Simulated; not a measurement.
Theory: DFT PBE, scalar-relativistic, plane waves, PAW. Settings: cutoff 420 eV, Γ-centred meshes spaced at most about 0.3 Å⁻¹, and about 0.25 Å⁻¹ or finer for metals (2π included), Gaussian smearing. No spin polarisation.

The zero of energy is the elements' standard structures at the same level (N₂ as a molecule); no fitted shifts are applied.

Temperature and zero-point effects are left out. The comparison covers the computed candidates alone.

A search for Al3N gave 8 distinct relaxed structures. Coordination counts Al atoms around N (those within 1.25 times the shortest such distance or 1.15 times the sum of covalent radii; the shortest distance is added where it is long for a bond). Cells relaxed within their symmetry can be saddle points.

Problem. Which structure of Al3N came out lowest?

Solution. The one with space group P1 (No. 1), reached from: a relaxed cell, shaken at random and relaxed again. It has a = 4.862 Å, b = 5.341 Å, c = 5.356 Å, α = 60.9°, β = 81.8°, γ = 83.7°, 15.0 Å³/atom, no gap on the mesh. Al on its first site has 1 N at 1.99 Å and 8 Al at 2.76–2.94 Å; Al on its second site is surrounded by 1 N at 1.90 Å, 1 N at 2.05 Å and 9 Al at 2.76–3.05 Å; around Al on its third site lie 2 N at 1.89–1.95 Å and 4 Al at 2.61–2.82 Å; around N on its first site lie 5 Al at 1.95–2.05 Å; 4 more sites not described. Its energy over the elements is −0.28 eV/atom. Whether it is stable depends on the other phases of the system, which aren't compared here. An observed structure of this formula, if there is one, may be missing.

```
Al N
1.0
     4.86204    0.00000    0.00000
     0.58173    5.30889    0.00000
     0.76410    2.53640    4.65489
Al N
6 2
Direct
  0.22618 0.73893 0.92328
  0.75514 0.43756 0.00445
  0.58047 0.85216 0.22706
  0.33440 0.29815 0.78387
  0.05902 0.77511 0.43538
  0.86156 0.22324 0.56641
  0.90795 0.60564 0.22723
  0.77528 0.06919 0.33232
```

Problem. How much higher is the Pm-3n structure with 13.8 Å³/atom and coordination N 12 from 2.7 Å (reached from: A15 type (Pm-3n))?

Solution. 1.09 eV/atom. It has the A15 type. It has no gap on its mesh.

Problem. How much higher is the P6/mmm structure with 17.2 Å³/atom and coordination N 2 (reached from: Li3N type (P6/mmm))?

Solution. 0.75 eV/atom. It has no gap on its mesh.

Some structure types and database cells were kept out of the candidates from the start, so a known form may be missing.
